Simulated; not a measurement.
Input

```yaml
crystal:
  lattice:
    - [3.2052249237, 0.0, 0.0]
    - [0.0, 3.2052249237, 0.0]
    - [0.0, 0.0, 3.2052249237]
  atoms:
    - { symbol: Pb, position: [0.0, 0.0, 0.0] }
hamiltonian:
  xc: blyp
  pseudopotentials:
    kind: paw
    paw:
      Pb: "pseudopotentials/Pb.paw"
basis:
  ecutwfc: 420
  fft_grid_basis: typed
kpoints:
  mp_grid: { grid: [15, 15, 15], shift: [0, 0, 0] }
magnetization:
  spin_polarized: false
scf:
  occupations: { method: fermi_dirac, width: 0.1 }
output:
  stress: true
```

Terminal output

```
Engine: dft, aarch64-unknown-linux-gnu
Pseudopotentials: kind: paw
Pseudopotential: Pb, paw, valence charge 14, recommended cutoff 420 eV (normal) 
Functional definition: BLYP
  parameter beta = 0.0042
  parameter a = 0.04918
  parameter b = 0.132
  parameter c = 0.2533
  parameter d = 0.349
  exchange = b88_x(beta = beta)
  correlation = lyp_c(a = a, b = b, c = c, d = d)
Crystal: 1 atoms, lattice volume = 32.929 Å³
Basis set: ecut = 420 eV, 619 PW (Γ), exchange–correlation on 48×48×48 points (8 copies of the dense FFT grid, shifted against one another)
Bands: 11, of which v1, the nominal top of the filled ones, is band 7 counted from 1 (6 counted from 0)
Symmetry: 48 space group operations
Space group: Pm-3m (ITA 221), of the structure as read, at distance tolerance 3.2e-5 Å
k-points: 120 of 3375
Non-local potential: Pb, projectors of the file, l = 0: 2, l = 1: 2, l = 2: 2, l = 3: 2
PAW form: soft (Blöchl's): semilocal exchange-correlation on the pseudo side does not see the compensation charge
PAW frozen core: Pb, regenerated for the run's functional, and the local potential with it (the file was generated under x = pbe(κ = 0.804, μ = 0.2195149727645171), c = pbe(β = 0.06672455060314922))
PAW one-centre angular grid: Pb, 590 points (default); XC on 64 Gauss nodes
Initial density: superposition of atomic densities (neutral atoms: chi_scale 0, normalization atom), corrected by the library's trained network
Initial wavefunctions: pseudopotential atomic-orbital guess
Functional: x = b88, c = lyp
SCF iter   1: F=—  HF=-11934.490187 eV  |F-HF|=—  |Δ(HF+E_count)|=         —  Δρ=4.96e-3  dr2=6.69e-3  ethr=1.77e-3  ⟨swp⟩=5.5  Hψ=8664  notcnv=0
SCF iter   2: F=—  HF=-11934.489026 eV  |F-HF|=—  |Δ(HF+E_count)|=   1.16e-3  Δρ=3.13e-3  dr2=3.27e-3  ethr=4.78e-5  ⟨swp⟩=1.0  Hψ=2280  notcnv=0
SCF iter   3: F=—  HF=-11934.488820 eV  |F-HF|=—  |Δ(HF+E_count)|=   2.06e-4  Δρ=3.86e-4  dr2=3.11e-5  ethr=2.34e-5  ⟨swp⟩=2.1  Hψ=1495  notcnv=0
SCF iter   4: F=—  HF=-11934.488863 eV  |F-HF|=—  |Δ(HF+E_count)|=   4.32e-5  Δρ=1.16e-4  dr2=3.75e-6  ethr=2.22e-7  ⟨swp⟩=2.4  Hψ=2086  notcnv=0
SCF iter   5: F=—  HF=-11934.488864 eV  |F-HF|=—  |Δ(HF+E_count)|=   3.48e-7  Δρ=9.04e-5  dr2=2.43e-6  ethr=2.68e-8  ⟨swp⟩=2.0  Hψ=2152  notcnv=0
SCF iter   6: F=—  HF=-11934.488863 eV  |F-HF|=—  |Δ(HF+E_count)|=   8.89e-7  Δρ=4.09e-5  dr2=5.16e-7  ethr=1.74e-8  ⟨swp⟩=2.0  Hψ=2051  notcnv=0
SCF iter   7: F=-11934.488863 eV  HF=-11934.488863 eV  |F-HF|=2.92e-8  |Δ(HF+E_count)|=   2.28e-7  Δρ=1.03e-5  dr2=3.16e-8  ethr=7.14e-10  ⟨swp⟩=3.1  Hψ=5076  notcnv=0
SCF 1 converged in 7 iterations: F = -11934.488863 eV  dr2 = 3.16e-8
SCF converged after 7 iterations
Free energy (F): -11934.488863 eV
Harris-Foulkes:  -11934.488863 eV  (|F-HF|=2.92e-8)
Internal energy: -11934.465096 eV  (E = F + TS)
E sigma→0 (E₀):  -11934.476980 eV
Entropy (-TS):   -0.023766 eV (-23.766 meV/atom)
Fermi energy:    9.986974 eV
--- Per-component energies (eV) ---
  E_band       = -48.292677
  E_kinetic    = 290.694827
  E_local      = -1112.887073  (includes V_loc(G=0)·N_el)
  E_nonlocal   = 347.111168
  E_hartree    = 444.837732
  E_xc         = -218.198955
  E_vxc        = -129.453734  (∫ρ·V_xc dr)
  E_paw        = -10436.730729  (= ΣΔE_a)
  E_vpaw       = -333.426080  (= ΣTr[D̂ρ^β])
  E_aug_tail   = 0.000049  (compensation charges beyond the density's cutoff)
  E_ewald      = -1249.177740
  E_core_change = -0.114376  (= ΣΔE_core)
  E_smearing   = -0.023766  (= −TS)
  E_closure    = -0.000000  (closes the sum)
  Σ components = -11934.488863   (vs F -11934.488863, Δ=0.00e0)
--- Stress (GPa, compression-positive) ---
        4.952803      -0.000000       0.000000
        0.000000       4.952803      -0.000000
        0.000000      -0.000000       4.952803
  P = ⅓ Tr σ = 4.9528 GPa (49.528 kbar)
```

Cost: the BLYP equation of state behind this took 1.6 s on 2 threads (processor not recorded). The program was a development build.
